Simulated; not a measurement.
# Al3Cu2 under compression: one row to predict

The structure comes from a proposed guess, relaxed at this level; another structure or a mixture of phases may lie lower.

These are results of DFT PBE, scalar-relativistic, plane waves, PAW, not measurements. Settings of the last relaxation (5-atom cell): 420 eV, 12×12×6 k points, Gaussian smearing of 0.10 eV, no spin polarisation.

```cif
data_structure
_symmetry_space_group_name_H-M 'P-3m1'
_symmetry_Int_Tables_number 164
_cell_length_a 4.1425
_cell_length_b 4.1425
_cell_length_c 5.0383
_cell_angle_alpha 90.000
_cell_angle_beta 90.000
_cell_angle_gamma 120.000
_cell_volume 74.87
loop_
_atom_site_label
_atom_site_type_symbol
_atom_site_symmetry_multiplicity
_atom_site_Wyckoff_symbol
_atom_site_fract_x
_atom_site_fract_y
_atom_site_fract_z
_atom_site_occupancy
Al1 Al 1 a 0.00000 0.00000 0.00000 1
Al2 Al 2 d 0.33333 0.66667 0.64856 1
Cu1 Cu 2 d 0.33333 0.66667 0.15970 1
```

The cell was set to several volumes, with shape and atoms relaxed at each where symmetry leaves them free. Pressure is positive in compression, and energies count from the lowest row. No row has a gap on its mesh.

| row | V (Å³/atom) | P (GPa) | ΔE (meV/atom) |
| --- | --- | --- | --- |
| 1 | 13.178 | 17.72 | 87.7 |
| 2 | 13.627 | ? | ? |
| 3 | 14.076 | 7.34 | 19.2 |
| 4 | 14.526 | 3.35 | 4.4 |
| 5 | 14.975 | 0.00 | 0.0 |
| 6 | 15.424 | -2.76 | 4.1 |
| 7 | 15.873 | -5.05 | 15.2 |
| 8 | 16.472 | -7.58 | 38.9 |

**Question.** Find B = −V·ΔP/ΔV from rows 4 and 6 and from rows 1 and 3, and from the two its slope B′ and its value B0 at zero pressure.

**Answer.** Rows 4 and 6 give −(14.526 + 15.424)/2 × (-2.76 − (3.35))/(15.424 − 14.526) = 101.9 GPa at a mean pressure of 0.30 GPa. Rows 1 and 3 give −(13.178 + 14.076)/2 × (7.34 − (17.72))/(14.076 − 13.178) = 157.5 GPa at a mean pressure of 12.53 GPa. So B′ = (157.5 − 101.9)/(12.53 − (0.30)) = 4.55 and B0 = 101.9 − 4.55 × (0.30) = 100.5 GPa. A third-order Birch–Murnaghan fit to all the energies gives B0 = 100.7 GPa and B′ = 5.1.

**Question.** Estimate the pressure and energy of row 2.

**Answer.** From row 5, V0 = 14.975 × (1 + (0.00)/100.5) = 14.975 Å³/atom. Murnaghan's form P = (B0/B′)·[(V0/V)^B′ − 1] gives (100.5/4.55) × [(14.975/13.627)^4.55 − 1] = 11.84 GPa; the computed pressure is 12.09 GPa, so the estimate is off by -0.25 GPa. The work of compression from row 3, with the mean of the two pressures, gives ΔE = 19.2 + (11.84 + 7.34)/2 × (14.076 − 13.627)/160.2 × 1000 = 46.1 meV/atom (1 eV/Å³ = 160.2 GPa); the computed value is 46.2 meV/atom.

All volumes keep the k mesh of the relaxed cell. A later test with randomly moved atoms came back to the same energy, though modes that don't fit the test's cell weren't probed.

Wall time of the runs with 5 atoms in the input, where recorded: PBE cell relaxation (2 runs), 10 to 50 s each; PBE fixed-volume relaxation (7 runs), 24 to 39 s each. They ran on one thread of AMD EPYC 7R43 (Zen 3). Launch command: `dft run input.yaml --threads 1 --pin off --max-ram 2560MiB --backend cpu --events-out ev --progress --plain --runs-dir out`. Each time covers all that its run computed. The hosts were shared, and the program was a development build.
